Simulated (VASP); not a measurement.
# Mg₂Sn (strained antifluorite), PBE single-point calculation: VASP's output and the unnamed code's

POSCAR

```
Sn Mg
 1.0000000000000000
     0.0874276593000000    3.4673629417999998    3.4673629417999998
     3.4673629417999998    0.0874276593000000    3.4673629417999998
     3.4673629417999998    3.4673629417999998    0.0874276593000000
 Sn  Mg
   1   2
Cartesian
 -0.0000000000000000  0.0000000000000000  0.0000000000000000
  1.7480521032889351  1.7480521032889351  1.7480521032889353
  5.2741014396110648  5.2741014396110648  5.2741014396110657
```

VASP ran with the recommended PBE PAW datasets (18 valence electrons in the cell).

From OUTCAR

```
k-points           NKPTS =     32   k-points in BZ     NKDIM =     32   number of bands    NBANDS=     16

   NELECT =      18.0000    total number of electrons

   dimension x,y,z NGX =    36 NGY =   36 NGZ =   36
   dimension x,y,z NGXF=    72 NGYF=   72 NGZF=   72

  energy-cutoff  :      520.00
  volume of cell :       80.22
      direct lattice vectors                 reciprocal lattice vectors
     0.087427659  3.467362942  3.467362942    -0.149773617  0.146090036  0.146090036
     3.467362942  0.087427659  3.467362942     0.146090036 -0.149773617  0.146090036
     3.467362942  3.467362942  0.087427659     0.146090036  0.146090036 -0.149773617

 k-points in reciprocal lattice and weights: KPOINTS created by Atomic Simulation Env
   0.00000000  0.00000000  0.00000000       0.005
   0.16666667 -0.00000000 -0.00000000       0.028
   0.33333333 -0.00000000 -0.00000000       0.028
   0.50000000  0.00000000  0.00000000       0.014
   0.16666667  0.16666667  0.00000000       0.028
   0.33333333  0.16666667  0.00000000       0.056
   0.50000000  0.16666667  0.00000000       0.056
  -0.33333333  0.16666667 -0.00000000       0.056
   ...

 E-fermi :   3.8751

 k-point     1 :       0.0000    0.0000    0.0000
  band No.  band energies     occupation
      1     -16.9305      2.00000
      2     -16.9305      2.00000
      3     -16.9303      2.00000
      4     -16.8951      2.00000
      5     -16.8951      2.00000
      6      -4.9152      2.00000
      7       3.8756      0.98828
      8       4.0958      0.00003
      9       4.0958      0.00003
     10       5.1077      0.00000
     11       5.9911      0.00000
     12       6.2460      0.00000
     13       6.2460      0.00000
     14       7.8200      0.00000
     15       9.4200      0.00000
     16       9.4200      0.00000

 k-point     2 :       0.1667   -0.0000   -0.0000
  band No.  band energies     occupation
      1     -16.9304      2.00000
      2     -16.9298      2.00000
      3     -16.9295      2.00000
      4     -16.8951      2.00000
      5     -16.8947      2.00000
      6      -4.6964      2.00000
      7       2.2541      2.00000
      8       3.6079      2.00000
      9       3.7793      1.98355
     10       5.1667      0.00000
     11       6.3491      0.00000
     12       6.6406      0.00000
     13       7.3044      0.00000
     14       8.3077      0.00000
     15       8.4440      0.00000
     16       8.7994      0.00000

 k-point     3 :       0.3333   -0.0000   -0.0000
  band No.  band energies     occupation
      1     -16.9302      2.00000
      2     -16.9285      2.00000
      3     -16.9280      2.00000
      4     -16.8950      2.00000
      5     -16.8940      2.00000
      6      -4.1197      2.00000
      7       0.2814      2.00000
      8       3.2534      2.00000
      9       3.3689      2.00000
     10       4.6381      0.00000
     11       6.3392      0.00000
     12       6.4611      0.00000
     13       8.1384      0.00000
     14       8.7345      0.00000
     15       9.3709      0.00000
     16       9.5855      0.00000

 k-point     4 :       0.5000    0.0000    0.0000
  band No.  band energies     occupation
      1     -16.9301      2.00000
      2     -16.9279      2.00000
      3     -16.9273      2.00000
      4     -16.8950      2.00000
      5     -16.8936      2.00000
      6      -3.6806      2.00000
      7      -0.6437      2.00000
      8       3.1289      2.00000
      9       3.2154      2.00000
     10       4.4455      0.00000
     11       6.1082      0.00000
     12       6.2272      0.00000
     13       7.8318      0.00000
     14      10.3591      0.00000
     15      11.0857      0.00000
     16      11.4693      0.00000

 k-point     5 :       0.1667    0.1667    0.0000
  band No.  band energies     occupation
      1     -16.9311      2.00000
      2     -16.9291      2.00000
      3     -16.9289      2.00000
      4     -16.8955      2.00000
      5     -16.8944      2.00000
      6      -4.6287      2.00000
      7       2.3728      2.00000
      8       3.0936      2.00000
      9       3.2791      2.00000
     10       5.1066      0.00000
     11       6.3733      0.00000
     12       7.2051      0.00000
     13       7.4651      0.00000
     14       7.7871      0.00000
     15       9.4208      0.00000
     16       9.7138      0.00000

 k-point     6 :       0.3333    0.1667    0.0000
  band No.  band energies     occupation
      1     -16.9310      2.00000
      2     -16.9281      2.00000
      3     -16.9274      2.00000
      4     -16.8955      2.00000
      5     -16.8938      2.00000
      6      -4.1674      2.00000
      7       0.9048      2.00000
      8       2.4828      2.00000
      9       2.7090      2.00000
     10       5.0483      0.00000
     11       6.5226      0.00000
     12       6.9739      0.00000
     13       7.6466      0.00000
     14       9.5000      0.00000
     15       9.7643      0.00000
     16      10.2216      0.00000

 ...

  Total       -0.3202188     -0.3202188     -0.3202188     -0.3734918     -0.3734918     -0.3734918
  in kB       -6.3954374     -6.3954374     -6.3954374     -7.4594114     -7.4594114     -7.4594114
  external PRESSURE =      -6.3954374 kB  Pullay stress =       0.0000000 kB

 POSITION                                       TOTAL-FORCE (eV/Angst)
 -----------------------------------------------------------------------------------
      0.00000      0.00000      0.00000        -0.000000      0.000000      0.000000
      1.74805      1.74805      1.74805        -0.014207     -0.014207     -0.014207
      5.27410      5.27410      5.27410         0.014207      0.014207      0.014207
 -----------------------------------------------------------------------------------
    total drift:                               -0.000000     -0.000000     -0.000000

  FREE ENERGIE OF THE ION-ELECTRON SYSTEM (eV)
  ---------------------------------------------------
  free  energy   TOTEN  =        -7.3900925899 eV

  energy  without entropy=       -7.3896384799  energy(sigma->0) =       -7.38986553
```

Datasets and cutoffs are each program's own. VASP's cell holds 18 valence electrons and the unnamed code's 34. The unnamed code's stress includes a Pulay correction; VASP's doesn't.

**Question.** What does the unnamed code give for the same cell and level of theory?

**Answer.** gap between bands v and c -0.33 eV (bands overlap: a metal); least direct gap 1.02 eV; pressure -0.5 GPa; largest force 0.03 eV/Å.

The unnamed code printed

```
SCF 1 converged in 6 iterations: F = -9872.349392 eV  dr2 = 1.74e-9
  greatest PAW one-centre occupation: 1.000 electrons in one spin orbital (limit 2), on the Mg atom at site 2 (counted from 0), in its partial waves of l = 0
NSCF: frozen V_eff on 6 k-points
SCF converged after 6 iterations
Free energy (F): -9872.349392 eV
Harris-Foulkes:  -9872.349392 eV  (|F-HF|=3.02e-9)
Internal energy: -9872.348933 eV  (E = F + TS)
E sigma→0 (E₀):  -9872.349162 eV
Entropy (-TS):   -0.000459 eV (-0.153 meV/atom)
Fermi energy:    6.530830 eV
--- Per-component energies (eV) ---
  E_band       = -839.235370
  E_kinetic    = 338.095610
  E_local      = -4440.901008  (includes V_loc(G=0)·N_el)
  E_nonlocal   = 159.043086
  E_hartree    = 1845.216998
  E_xc         = -439.206235
  E_vxc        = -169.436463  (∫ρ·V_xc dr)
  E_paw        = -4723.930815  (= ΣΔE_a)
  E_vpaw       = -416.470487  (= ΣTr[D̂ρ^β])
  E_aug_tail   = -0.000006  (compensation charges beyond the density's cutoff)
  E_ewald      = -2610.666563
  E_smearing   = -0.000459  (= −TS)
  E_closure    = 0.000000  (closes the sum)
  Σ components = -9872.349392   (vs F -9872.349392, Δ=0.00e0)
--- Forces (eV/Å), atoms counted from 1 ---
  atom   1  Sn     0.00000000     0.00000000    -0.00000000
  atom   2  Mg    -0.01443984    -0.01443984    -0.01443984
  atom   3  Mg     0.01443984     0.01443984     0.01443984
  max |Σ_I F_I| component: 1.73e-17 eV/Å
--- Stress (GPa, compression-positive) ---
       -0.510893      -0.744404      -0.744404
       -0.744404      -0.510893      -0.744404
       -0.744404      -0.744404      -0.510893
  P = ⅓ Tr σ = -0.5109 GPa (-5.109 kbar)
--- Band table (eV; the first three rows and the last of 32) ---
  k-point 0: bands = ["-69.9279", "-69.9270", "-36.6858", "-36.6832", "-36.6832", "-36.6794", "-36.6774", "-36.6774", "-14.2706", "-14.2706", "-14.2702", "-14.2360", "-14.2360", "-2.2573", "6.5308", "6.7503", "6.7503", "7.7701", "8.6511", "8.9065", "8.9065"]
  k-point 1: bands = ["-69.9278", "-69.9270", "-36.6853", "-36.6828", "-36.6828", "-36.6798", "-36.6778", "-36.6778", "-14.2706", "-14.2700", "-14.2694", "-14.2360", "-14.2357", "-2.0379", "4.9124", "6.2644", "6.4351", "7.8297", "9.0086", "9.3004", "9.9649"]
  k-point 2: bands = ["-69.9277", "-69.9272", "-36.6842", "-36.6818", "-36.6818", "-36.6810", "-36.6789", "-36.6788", "-14.2706", "-14.2687", "-14.2679", "-14.2360", "-14.2350", "-1.4597", "2.9413", "5.9111", "6.0257", "7.3015", "8.9968", "9.1200", "10.7965"]
  k-point 31: bands = ["-69.9275", "-69.9274", "-36.6827", "-36.6826", "-36.6805", "-36.6805", "-36.6801", "-36.6801", "-14.2697", "-14.2681", "-14.2681", "-14.2359", "-14.2359", "-1.1479", "1.9233", "6.0052", "6.0052", "7.4651", "9.0404", "9.0404", "10.7749"]
```

The PBE single point behind this (3 atoms in its input) needed 58 s on one MPI rank of Intel Xeon Platinum 8488C. Launch command: `mpirun -np 1 vasp_std`. The host was shared with other jobs.
